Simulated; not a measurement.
# ThSi2 (AlB2 type): exact exchange against the cheap answer (a further series)

How far do hybrid functionals move ThSi2 (AlB2 type) from its cheap description, and at what price?

Computed with an electronic-structure code (DFT at several levels, plane waves, PAW, unless a step's input says otherwise).

2 further runs of the same task are left out: 1 that didn't finish, 1 set aside as unsound or not needed.

**1. The system as given**

The structure is hexagonal, space group P6/mmm (No. 191). The conventional cell has a = 4.124 Å, b = 4.124 Å, c = 4.150 Å, α = 90.00°, β = 90.00°, γ = 120.00°. Th (site symmetry 6/mmm) has 12 Si at 3.16 Å as nearest neighbours. Si (site symmetry -6m2) has 3 Si at 2.38 Å and 6 Th at 3.16 Å as nearest neighbours.

Coordinates:

```
CELL_PARAMETERS angstrom
4.12426 0.00000 0.00000
-2.06213 3.57172 0.00000
0.00000 0.00000 4.14952
ATOMIC_POSITIONS crystal
Th 0.00000 0.00000 0.00000
Si 0.33333 0.66667 0.50000
Si 0.66667 0.33333 0.50000
```

An earlier run on this cell at PBE gave 0.37 GPa at 20.375 Å³/atom (8×8×6 mesh), no gap.

All runs below keep this geometry.

Levels to run, all on a 6×6×4 mesh: HSE06 form (fraction 0.35); PBE0 form (fraction 0.2); HSE06 form (fraction 0.2). Hardware: 4 threads of AMD EPYC 9R14 (Zen 4), shared host.

An earlier series ran PBE on this mesh: volume 20.375 Å³/atom, pressure 0.04 GPa, a metal on this mesh.

**2. HSE06 form (fraction 0.35)**

Contents of input.yaml:

```yaml
crystal:
  lattice:
    - [4.1242634394, 0.0, 0.0]
    - [-2.0621317197, 3.5717169104, 0.0]
    - [0.0, 0.0, 4.14951726]
  atoms:
    - { symbol: Th, position: [0.0, 0.0, 0.0] }
    - { symbol: Si, position: [0.3333333333, 0.6666666667, 0.5] }
    - { symbol: Si, position: [0.6666666667, 0.3333333333, 0.5] }
basis:
  ecutwfc: 420
  ecutrho_ratio: 4
kpoints:
  mp_grid: { grid: [6, 6, 4] }
hamiltonian:
  xc: { preset: hse06, exx: { coeff: 0.35, omega: 0.20787 } }
scf:
  occupations: { method: gaussian, width: 0.05 }
  n_extra_bands: 10
output:
  forces: true
  stress: true
  eigenvalues: true
  populations: true
  hubbard: { sites: [{ species: Th, l: f }] }
  dos: { projected: true, de: 0.02 }
```

On the command line:

```console
$ dft run input.yaml --threads 4 --pin off --max-ram 6144MiB --backend cpu --events-out ev --progress --plain --runs-dir out
```

Output:

```text
Warning: output.stress: scf.convergence.dr2_threshold = 1e-7 eV (the SCF's general default) is looser than the 3e-10 eV advised for a printed stress (1e-10 eV for each atom of the cell: 3). What an SCF threshold leaves in a stress goes as its square root, and in the free energy as the threshold itself, and one threshold admits the most on a small cell: of the crystals measured, under no hybrid functional and no lock of the moments, on runs that ended without the residual-converged pass, on stresses that held no estimate of that error, the worst erred by over 100 MPa in a component at 1e-7 eV an atom and by under 5 at 1e-10. Set scf.convergence.dr2_threshold to 3e-10 eV or tighter. The threshold is an SCF's pass mark: one that does not reach it within its budget of iterations ends unconverged, or closes short of it on a stop that the run arms, and scf.convergence.dr2_threshold's page says what that costs each kind of run
Warning: output.stress: scf.exx.energy_threshold = 1e-6 eV is looser than the 3e-8 eV advised for a stress under a hybrid functional (1e-8 eV for each atom of the cell: 3). Every SCF of the exchange loop can meet its threshold on dr2 while the loop round them stops early: no threshold on dr2 bounds what that leaves in the stress. Set scf.exx.energy_threshold to 3e-8 eV or tighter. The threshold is the loop's pass mark: a loop that does not reach it within its budget of cycles ends unconverged, and scf.exx.energy_threshold's page has the law
Warning: RAYON_NUM_THREADS=4 ignored (pool sized by the plan → 4); use --threads N
Th: projections on atomic orbitals take those of the free atom [Xe 4f14 5d10] 5f0 6s2 6p6 6d2 7s2, of charge +0.00 (hamiltonian.pseudopotentials.projection_atoms); the dataset's partial waves leave at most 9.8e-5 of an orbital's norm unspanned inside its sphere
scf.n_extra_bands = 10 over 10 filled bands (N_el = 20.0): the run solves 20 bands
Engine: dft, x86_64-unknown-linux-gnu
Pseudopotentials: kind: paw
Pseudopotential: Th, paw, valence charge 12, recommended cutoff 420 eV (normal), Th.paw
Pseudopotential: Si, paw, valence charge 4, recommended cutoff 420 eV (normal), Si.paw
Functional definition: unnamed
  parameter a_1 = 0.35
  parameter omega_1 = 0.20787/angstrom
  exchange = pbe_x + (-a_1)*pbe_x_sr(omega_1) + a_1*exact_x_sr(omega_1)
  correlation = pbe_c
Crystal: 3 atoms, lattice volume = 61.125 Å³
Basis set: ecut = 420 eV, 1177 PW (Γ), exchange–correlation on 60×60×60 points (8 copies of the dense FFT grid, shifted against one another)
Bands: 20, of which v1, the nominal top of the filled ones, is band 10 counted from 1 (9 counted from 0)
Symmetry: 24 space group operations
Space group: P6/mmm (ITA 191), of the structure as read, at distance tolerance 3.9e-5 Å
k-points: 21 of 144
Non-local potential: Th, projectors of the file, l = 0: 3, l = 1: 2, l = 2: 2, l = 3: 3
Non-local potential: Si, projectors of the file, l = 0: 2, l = 1: 2, l = 2: 2
PAW form: soft (Blöchl's): semilocal exchange-correlation on the pseudo side does not see the compensation charge
PAW frozen core: Th, regenerated for the run's functional, and the local potential with it (the file was generated under x = pbe(κ = 0.804, μ = 0.2195149727645171), c = pbe(β = 0.06672455060314922))
PAW frozen core: Si, regenerated for the run's functional, and the local potential with it (the file was generated under x = pbe(κ = 0.804, μ = 0.2195149727645171), c = pbe(β = 0.06672455060314922))
PAW one-centre angular grid: Th, 590 points (default); XC on 64 Gauss nodes
PAW one-centre angular grid: Si, 110 points (default); XC on 64 Gauss nodes
Initial density: superposition of atomic densities (neutral atoms: chi_scale 0, normalization atom), corrected by the library's trained network
Initial wavefunctions: pseudopotential atomic-orbital guess
Functional: x = pbe(κ = 0.804, μ = 0.2195149727645171), c = pbe(β = 0.06672455060314922), warm-up for x = pbe(κ = 0.804, μ = 0.2195149727645171) + 0.35 (exact − pbe) at short range (hse, ω = 0.20787 Å⁻¹), c = pbe(β = 0.06672455060314922)
SCF iter   1: F=—  HF=-14507.121923 eV  |F-HF|=—  |Δ(HF+E_count)|=         —  Δρ=4.23e-3  dr2=1.76e-2  ethr=1.77e-3  ⟨swp⟩=6.3  Hψ=2052  notcnv=0
preconditioner: auto → none  [insulator: Δε(μ)=0.106 eV  Ē_g=11.384 eV  σ=0.050 eV  W_gap=0.51  n_scr=8 (ndim 8)  ℏωp=20.2 eV  f_vac=0.000  D(μ)=1.07/eV (n_scr^D=8)]
iter 2 solved again at ethr=5.71e-6 eV; its pass at ethr=8.81e-5 eV (dr2=1.14e-3 eV) is discarded
SCF iter   2: F=—  HF=-14507.117841 eV  |F-HF|=—  |Δ(HF+E_count)|=   4.08e-3  Δρ=1.73e-3  dr2=1.15e-3  ethr=5.71e-6  ⟨swp⟩=2.9  Hψ=1887  notcnv=0  defer=5
SCF iter   3: F=—  HF=-14507.117754 eV  |F-HF|=—  |Δ(HF+E_count)|=   8.78e-5  Δρ=5.13e-4  dr2=7.64e-5  ethr=5.71e-6  ⟨swp⟩=2.6  Hψ=667  notcnv=0  defer=4
SCF iter   4: F=—  HF=-14507.117798 eV  |F-HF|=—  |Δ(HF+E_count)|=   4.40e-5  Δρ=1.03e-4  dr2=3.89e-6  ethr=3.82e-7  ⟨swp⟩=4.3  Hψ=948  notcnv=0  defer=3
SCF iter   5: F=—  HF=-14507.117798 eV  |F-HF|=—  |Δ(HF+E_count)|=   7.64e-7  Δρ=1.96e-5  dr2=2.63e-7  ethr=1.94e-8  ⟨swp⟩=3.9  Hψ=843  notcnv=0  defer=3
SCF iter   6: F=—  HF=-14507.117798 eV  |F-HF|=—  |Δ(HF+E_count)|=   5.39e-8  Δρ=4.83e-6  dr2=1.43e-8  ethr=1.32e-9  ⟨swp⟩=3.7  Hψ=785  notcnv=0  defer=3
SCF iter   7: F=-14507.117798 eV  HF=-14507.117798 eV  |F-HF|=1.35e-10  |Δ(HF+E_count)|=   2.07e-9  Δρ=7.60e-7  dr2=3.22e-10  ethr=7.16e-11  ⟨swp⟩=4.3  Hψ=925  notcnv=0  defer=2
SCF 1 converged in 7 iterations: F = -14507.117798 eV  dr2 = 3.22e-10
Initial density: handed on by an earlier stage of this run
Initial wavefunctions: those handed on with the density
Functional: x = pbe(κ = 0.804, μ = 0.2195149727645171) + 0.35 (exact − pbe) at short range (hse, ω = 0.20787 Å⁻¹), c = pbe(β = 0.06672455060314922)
Exchange kernel: α = 0.3500, screened, ω = 0.2079 Å⁻¹, Wigner–Seitz truncation, v(0) = 1043.7685 eV·Å³, q-mesh 6×6×4, nearest image of the exchange supercell L = 16.60 Å, pair-density grid 20×20×20, without the augmentation charges, whose exchange is taken in its separable form by FFT convolution over the k-point mesh (sized by the pseudopotential files, 24×24×30 at the most), smooth part of the exact exchange by density-matrix convolution
Frozen-core exchange: fock
iter 1 solved again at ethr=4.62e-4 eV; its pass at ethr=1.00e-1 eV (dr2=9.24e-2 eV) is discarded
SCF iter   1: F=—  HF=-14511.841677 eV  |F-HF|=—  |Δ(HF+E_count)|=         —  Δρ=1.04e-2  dr2=1.28e-1  ethr=4.62e-4  ⟨swp⟩=5.6  Hψ=2368  notcnv=0
eigensolver tolerance schedule calibrated: the retry pair's looser diagonalisation under-reported the residual by θ = 0.26 (0.11/decade); ethr = c·dr2/N_el runs at the constant in force after the calibration composes with the one it found (an armed cap, an earlier calibration), c = 7.9e-2
preconditioner: auto → none  [insulator: Δε(μ)=0.183 eV  Ē_g=9.452 eV  σ=0.050 eV  W_gap=0.50  n_scr=8 (ndim 8)  ℏωp=16.5 eV  f_vac=0.000  D(μ)=0.94/eV (n_scr^D=2)]
SCF iter   2: F=—  HF=-14511.806848 eV  |F-HF|=—  |Δ(HF+E_count)|=   3.48e-2  Δρ=3.28e-3  dr2=9.17e-3  ethr=4.62e-4  ⟨swp⟩=4.1  Hψ=1403  notcnv=0
SCF iter   3: F=—  HF=-14511.803591 eV  |F-HF|=—  |Δ(HF+E_count)|=   3.26e-3  Δρ=1.45e-3  dr2=1.02e-3  ethr=3.34e-5  ⟨swp⟩=4.2  Hψ=992  notcnv=0  defer=2
SCF iter   4: F=—  HF=-14511.803555 eV  |F-HF|=—  |Δ(HF+E_count)|=   3.54e-5  Δρ=4.24e-4  dr2=5.89e-5  ethr=3.48e-6  ⟨swp⟩=4.2  Hψ=1127  notcnv=0
SCF iter   5: F=-14511.803585 eV  HF=-14511.803586 eV  |F-HF|=1.30e-6  |Δ(HF+E_count)|=   3.08e-5  Δρ=5.11e-5  dr2=2.43e-6  ethr=1.72e-7  ⟨swp⟩=4.4  Hψ=1152  notcnv=0
SCF 2 stopped early in 5 iterations: F = -14511.803585 eV  dr2 = 2.43e-6
hybrid outer 1: dexx = +2.070e-2 eV, tail = 4.12e-5 eV
Exchange kernel: α = 0.3500, screened, ω = 0.2079 Å⁻¹, Wigner–Seitz truncation, v(0) = 1043.7685 eV·Å³, q-mesh 6×6×4, nearest image of the exchange supercell L = 16.60 Å, pair-density grid 20×20×20, without the augmentation charges, whose exchange is taken in its separable form by FFT convolution over the k-point mesh (sized by the pseudopotential files, 24×24×30 at the most), smooth part of the exact exchange by density-matrix convolution
Frozen-core exchange: fock
SCF iter   1: F=—  HF=-14511.803630 eV  |F-HF|=—  |Δ(HF+E_count)|=         —  Δρ=6.45e-5  dr2=4.15e-6  ethr=1.03e-6  ⟨swp⟩=6.2  Hψ=1399  notcnv=0
preconditioner: auto → none  [insulator: Δε(μ)=0.179 eV  Ē_g=9.122 eV  σ=0.050 eV  W_gap=0.50  n_scr=8 (ndim 8)  ℏωp=16.5 eV  f_vac=0.000  D(μ)=0.94/eV (n_scr^D=2)]
SCF iter   2: F=—  HF=-14511.803630 eV  |F-HF|=—  |Δ(HF+E_count)|=   3.02e-7  Δρ=3.61e-5  dr2=4.95e-7  ethr=1.94e-8  ⟨swp⟩=4.5  Hψ=920  notcnv=0  defer=8
SCF iter   3: F=—  HF=-14511.803630 eV  |F-HF|=—  |Δ(HF+E_count)|=   4.89e-8  Δρ=1.28e-5  dr2=8.42e-8  ethr=2.37e-9  ⟨swp⟩=4.9  Hψ=1007  notcnv=0  defer=9
SCF iter   4: F=—  HF=-14511.803630 eV  |F-HF|=—  |Δ(HF+E_count)|=   2.41e-8  Δρ=4.35e-6  dr2=1.98e-8  ethr=4.09e-10  ⟨swp⟩=5.0  Hψ=1163  notcnv=0  defer=9
SCF iter   5: F=-14511.803630 eV  HF=-14511.803630 eV  |F-HF|=3.67e-10  |Δ(HF+E_count)|=   6.59e-9  Δρ=8.56e-7  dr2=5.08e-10  ethr=9.87e-11  ⟨swp⟩=5.0  Hψ=1021  notcnv=0  defer=21
SCF 3 converged in 5 iterations: F = -14511.803630 eV  dr2 = 5.08e-10
  Residual-converged pass: ⟨swp⟩=3.0  Hψ=838  notcnv=0  max |occ|·‖R‖ = 2.2e-6 eV (tolerance 2.4e-6 eV)  dr2=4.52e-10  dr2_onsite=2.19e-11  max |Δocc| = 6.1e-14
hybrid outer 2: dexx = +1.666e-6 eV, tail = 1.40e-8 eV, Δε = 4.48e-3 eV (about 9.17e-5 eV left of the loop's levels)
hybrid SCF converged: 2 outer / 10 inner (+7 warm-up), last move |dexx| = 1.67e-6 eV, tail = 1.40e-8 eV
Stability not checked: this state was not tested for a lower state beside it, because the functional holds exact exchange (a hybrid, or Hartree-Fock), whose exchange loop this test does not read (fock_operator; see scf.lower_state_search)
Free energy (F): -14511.803630 eV
Frozen-core exchange: fock
Harris-Foulkes:  -14511.803630 eV  (|F-HF|=3.67e-10)
Internal energy: -14511.802454 eV  (E = F + TS)
E sigma→0 (E₀):  -14511.803042 eV
Entropy (-TS):   -0.001177 eV (-0.392 meV/atom)
Fermi energy:    13.319482 eV
--- Per-component energies (eV) ---
  E_band       = -5.649043
  E_kinetic    = 308.518754
  E_local      = -346.963157  (includes V_loc(G=0)·N_el)
  E_nonlocal   = 203.412645
  E_hartree    = 91.608254
  E_xc         = -359.514633
  E_vxc        = -200.841578  (∫ρ·V_xc dr)
  E_exx        = -47.259246  (= α·E_x^exact, valence–valence)
  E_paw        = -13171.621757  (= ΣΔE_a)
  E_vpaw       = -58.473669  (= ΣTr[D̂ρ^β])
  E_aug_tail   = 0.000012  (compensation charges beyond the density's cutoff)
  E_ewald      = -1189.463150
  E_core_change = -0.520177  (= ΣΔE_core)
  E_smearing   = -0.001177  (= −TS)
  E_closure    = -0.000000  (closes the sum)
  Σ components = -14511.803630   (vs F -14511.803630, Δ=-1.82e-12)
--- Forces (eV/Å), atoms counted from 1 ---
  atom   1  Th    -0.00000000     0.00000000     0.00000000
  atom   2  Si     0.00000000     0.00000000     0.00000000
  atom   3  Si     0.00000000    -0.00000000     0.00000000
  max |Σ_I F_I| component: 9.25e-17 eV/Å
--- Stress (GPa, compression-positive) ---
       -1.963733       0.000000       0.000000
        0.000000      -1.963733      -0.000000
        0.000000      -0.000000      -1.827531
  P = ⅓ Tr σ = -1.9183 GPa (-19.183 kbar)
--- Band table (eV; the first three rows and the last of 21) ---
  k-point 0: bands = ["-30.2181", "-6.5519", "-6.3352", "-6.3352", "-0.7119", "9.0644", "9.0644", "10.5752", "10.7006", "11.1279", "14.0094", "14.0094", "16.3699", "16.3699", "16.5521", "16.5521", "17.7623", "17.7623", "18.1443", "18.1473"]
  k-point 1: bands = ["-30.2091", "-7.0283", "-6.2993", "-6.2993", "0.3013", "7.8425", "9.4049", "9.4049", "11.6798", "12.5144", "12.5144", "13.1189", "14.8198", "14.8198", "15.8797", "17.5321", "17.5321", "18.1501", "18.2342", "18.2342"]
  k-point 2: bands = ["-30.2001", "-7.4244", "-6.2625", "-6.2625", "1.5102", "6.0639", "9.8657", "9.8657", "11.6284", "11.6284", "12.9131", "13.6291", "13.6291", "13.8287", "15.8351", "16.9446", "17.7911", "17.7911", "18.1560", "18.3719"]
  k-point 20: bands = ["-30.1599", "-6.9498", "-6.8024", "-6.8024", "2.5512", "2.5512", "8.4078", "10.1464", "10.1464", "14.7422", "15.3523", "15.3523", "16.5558", "17.2816", "17.2816", "17.7416", "18.0283", "18.7421", "18.7421", "19.1648"]
--- Löwdin populations: 3 sites ---
  site symbol       q [e]
     0     Th     11.8155
     1     Si      4.0025
     2     Si      4.0025
  spilling = 0.008980 (of n_electrons = 20.000000)
--- Occupation matrices: 1 shell (Löwdin-built; ε = 2.00e-2, provisional) ---
  Th0 f_5F: site group D6h (6/mmm)
  Th0 f_5F -      Tr n = 0.2481  λ = 0.011 0.023 0.023 0.040 0.042 0.055 0.055  [7× z3 0.14 E1u(0.29)]
  Tr n, λ and their labels are of the run-group-symmetrised matrices; stabiliser: 48 of 48 elements of G0×{1,Θ} (closed), max defect 2.1e-16 at τ = 4.2e-3
```

Wall time 21 s (4 threads of AMD EPYC 9R14 (Zen 4), shared host); peak memory 1.5 GiB.

Read off: volume 20.375 Å³/atom, pressure -1.92 GPa, no gap.

Counts of states by energy window, in eV from the Fermi level:

```
from  to  total  Th 5f  Si 3p  Th 6d
  -7  -6   0.40   0.01   0.23   0.06
  -6  -5   1.50   0.03   1.07   0.21
  -5  -4   1.08   0.03   0.76   0.18
  -4  -3   1.57   0.03   0.95   0.46
  -3  -2   1.55   0.05   0.61   0.78
  -2  -1   0.46   0.04   0.14   0.20
  -1   0   1.67   0.26   0.58   0.49
   0   1   1.25   0.26   0.34   0.40
   1   2   1.65   0.45   0.28   0.60
   2   3   2.51   1.15   0.29   0.60
   3   4   4.15   2.67   0.22   0.78
```

Below -7 eV the file holds 1.6 more states, down to its end at -10 eV.

[end of part 1 of 3]
